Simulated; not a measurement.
CsI (rocksalt) was relaxed with 5 functionals, cell and atoms free, the symmetry of the start kept (meshes: PBE 6×6×6, r2SCAN 6×6×6, PBEsol 6×6×6, LDA 6×6×6, HSE06 4×4×4). The calculation is spin-unpolarised, and the structure need not be a phase that has been made.

The r2SCAN result:
```
CELL_PARAMETERS angstrom
0.00000 3.89321 3.89321
3.89321 0.00000 3.89321
3.89321 3.89321 0.00000
ATOMIC_POSITIONS crystal
Cs 0.00000 0.00000 0.00000
I 0.50000 0.50000 0.50000
```

The symmetry is Fm-3m (No. 225, cubic); conventional cell a = 7.786 Å, 59.01 Å³ an atom. Around Cs lie 6 I at 3.89 Å; around I lie 6 Cs at 3.89 Å.

Q: How does the cell change with HSE06?

A: a = 7.817 Å; the volume differs by +1.2 % from r2SCAN's. Cs is surrounded by 6 I at 3.91 Å; I is surrounded by 6 Cs at 3.91 Å.

Q: What lattice does PBEsol give?

A: a = 7.642 Å; the volume differs by -5.4 % from r2SCAN's. Cs has 6 I at 3.82 Å; I has 6 Cs at 3.82 Å.

Q: Held at the r2SCAN cell, what mean stress do LDA and PBE find, and does its sign point to their own minimum?

A: Yes. LDA -1.22 GPa, and its relaxed volume is -12.0 % from r2SCAN's; PBE +0.23 GPa, and its relaxed volume is +2.2 % from r2SCAN's. Compression counts positive, so a positive stress asks for a larger cell.

Wall time of the runs with 2 atoms in the input: LDA single point, 1.4 s; PBE band structure, 2.4 s; PBE relaxation, 3 s; LDA relaxation, 4.7 s; PBEsol relaxation, 5 s; r2SCAN relaxation, 11 s; HSE06 relaxation, 82 s. They ran on 2 threads (processor not recorded). The times give a sense of scale, and aren't a controlled comparison. The program was a development build.
